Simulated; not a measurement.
A crystal relaxed with r2SCAN in a plane-wave code has space group P6_3/mmc (No. 194) and a = 3.841 Å, c = 6.445 Å.

```
atom  site       x       y       z
  Cd    2a  0.0000  0.0000  0.0000
  Xx    2c  0.3333  0.6667  0.2500
```

The r2SCAN gap is direct at Γ: 1.26 eV. HSE06 gives a direct gap of 1.64 eV at Γ. Meshes: r2SCAN 12×12×4, HSE06 6×6×4. r2SCAN's ε∞ is 7.8 along x and y, 8.3 along z.

Problem. Which element is Xx?
A. S
B. O
C. Se
D. Te

Solution. A. Xx is S: CdS (NiAs type). Cd is surrounded by 6 S at 2.74 Å; S is surrounded by 6 Cd at 2.74 Å.

Note: simulated data, non-magnetic, for a generated structure that need not be the stable one.

The runs are scalar-relativistic, without spin-orbit coupling.

The meshes of the hybrids are coarse, so their gaps aren't converged to the digits shown.

Time and hardware: 8 timed runs behind this (inputs of 4 atoms) took 4.6 s to 4.2 min of wall time each (median 37 s), on 2 threads of Arm Neoverse V1. The hosts were shared with other jobs. The program was a development build.
